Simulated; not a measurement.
Notes on a calculation: YN (antiNiAs structure)

Method: PBEsol, scalar-relativistic; no spin polarisation; PAW, 420 eV, 10×10×6 k-mesh, Gaussian smearing of 0.05 eV. The datasets are the program's generated set soft_2.

The start was a prototype's sites filled with these elements. The Crystallography Open Database lists the compound in space group Fm-3m (rock salt), so this is a trial structure.

Starting cell:

```cif
data_structure
_symmetry_space_group_name_H-M 'P 1'
_symmetry_Int_Tables_number 1
_cell_length_a 3.6480
_cell_length_b 3.6480
_cell_length_c 5.0844
_cell_angle_alpha 90.000
_cell_angle_beta 90.000
_cell_angle_gamma 120.000
_cell_volume 58.60
loop_
_atom_site_label
_atom_site_type_symbol
_atom_site_fract_x
_atom_site_fract_y
_atom_site_fract_z
_atom_site_occupancy
Y1 Y 0.33333 0.66667 0.25000 1
Y2 Y 0.66667 0.33333 0.75000 1
N1 N 0.00000 0.00000 0.00000 1
N2 N 0.00000 0.00000 0.50000 1
```

The runs in order:

```tsv
run	level	k-mesh	kind	V (Å³/atom)	P (GPa)	E − E(final) (meV/atom)	gap on the mesh (eV)
1	PBEsol	10×10×6	cell and atoms relaxed	14.18	0.1	0.0	metal
```

The final structure (symmetry read at 0.01 Å). It takes space group P6_3/mmc (No. 194, hexagonal). Conventional cell: a = 3.353 Å, b = 3.353 Å, c = 5.827 Å, α = 90.00°, β = 90.00°, γ = 120.00°. Around Y (site symmetry -6m2) lie 6 N at 2.42 Å. Around N (site symmetry -3m) lie 6 Y at 2.42 Å. (Neighbours are counted to 15 % beyond the shortest distance.)

```csv
atom,site,symmetry,x,y,z
Y,2c,-6m2,0.3333,0.6667,0.2500
N,2a,-3m.,0.0000,0.0000,0.0000
```

At the final geometry the gap, band path included, is zero (metallic). The equation of state gives B0 = 163 GPa and B0′ = 4.1. Against the elements' standard states, run alike and uncorrected, the formation energy is -1.66 eV/atom. The runs in the table took roughly 0.5 core-minutes.

**Why it comes out so.**

Formal charges Y³⁺, N³⁻ balance and leave closed shells on every ion, yet the run finds no gap: the anions' valence bands overlap the cations' empty bands by 0.3 eV on the mesh. Semilocal functionals make gaps too small, by up to about 1 eV in such compounds, so the real crystal may have a narrow gap or be a semimetal.
